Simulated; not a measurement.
Below is a relaxed structure of Be3ZnTe4. The cell was found from a structure generator's guess, not taken from experiment.

Theory: DFT PBE, scalar-relativistic, plane waves, PAW. Cutoff 420 eV, Γ-centred mesh, Gaussian smearing, no spin polarisation.

```
Be Zn Te
1.0
    -2.74648    2.74648    5.45866
     2.74648   -2.74648    5.45866
     2.74648    2.74648   -5.45866
Be Zn Te
3 1 4
Direct
  0.75000 0.25000 0.50000
  0.25000 0.75000 0.50000
  0.00000 0.00000 0.00000
  0.50000 0.50000 0.00000
  0.50000 0.00000 0.50000
  0.00000 0.50000 0.50000
  0.23414 0.23414 0.00000
  0.76586 0.76586 0.00000
```

The zero of energy is the elements' standard structures at the same level; no fitted shifts are applied.

Question: Find its symmetry and describe it.

Answer: I4/mmm (No. 139), with Be and Zn ordered on rock salt sites. Conventional cell: a = 5.493 Å, c = 10.917 Å. Around Be on a site of symmetry -4m2 lie 6 Te at 2.73–2.75 Å; Be on a site of symmetry 4/mmm is surrounded by 2 Te at 2.56 Å and 4 Te at 2.75 Å; around Zn lie 6 Te at 2.75–2.90 Å; Te on a site of symmetry mmm has 4 Be at 2.73–2.75 Å and 2 Zn at 2.75 Å; 1 more site not described.

Question: How far does it lie from the elements in energy?

Answer: +0.09 eV/atom. It can't be a ground state, since the elements alone are lower.

Question: Is it a metal?

Answer: Yes, bands cross the Fermi level on the 10×10×10 mesh.

The last run used a 10×10×10 mesh for its 8-atom cell and Gaussian smearing of 0.10 eV. Spin–orbit coupling, which can matter for Te, is left out. The reference form of Te is held partly by dispersion forces, which this level lacks. A structure relaxed within its symmetry needn't be a true minimum. Another cell of Be3ZnTe4 relaxed alike, in I-42m, lies 0.47 eV/atom lower, so this cell isn't the stable form at this level.

Wall time of the runs with 8 atoms in the input, where recorded: PBE single point, 10 s; PBE cell relaxation (3 runs), 53 s to 4.9 min each. They ran on one thread of Arm Neoverse V1. Launch command: `dft run input.yaml --threads 1 --pin off --max-ram 2560MiB --backend cpu --events-out ev --progress --plain --runs-dir out`. This isn't a like-for-like benchmark. The hosts were shared with other jobs. The program was a development build.
